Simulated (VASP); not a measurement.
Runs of VASP 6.6.1 on Cu5C2. The cell holds a slab with vacuum, 7 atoms: a = 2.556 Å, b = 2.556 Å, c = 24.598 Å, α = 90.00°, β = 90.00°, γ = 120.00°. The cell was built by a generator and needn't be a form met in nature.

```csv
level,gap on the mesh (eV),largest force (eV/Å)
vdW-DF2,none,0.48
vdW-DF,none,0.29
optB88-vdW,none,0.03
optB86b-vdW,none,(a)
rev-vdW-DF2,none,(b)
```

Alike in all rows: task single point; potentials or basis VASP PAW PBE potentials, release 64 (Cu, C); no spin polarisation; cell as given; k mesh 12 × 12 × 1; cutoff (eV) 520; smearing fermi-dirac 0.05 eV.

**Question.** Estimate the missing entries.

**Answer.** (a) 0.12; (b) 0.10.

Caveats: the PAW data sets were made with another functional, which shifts forces and pressure a little.

A k mesh can miss the band edges.

A gap of «none» marks a metal or a gap under the smearing width.

Not every run made on this cell is shown here.

Time and hardware: 5 timed runs behind this (inputs of 7 atoms) took 7.9 to 8.6 min of wall time each (median 8.4 min), on one MPI rank of Intel Xeon Platinum 8259CL (Skylake/Cascade Lake). The hosts were shared with other jobs.
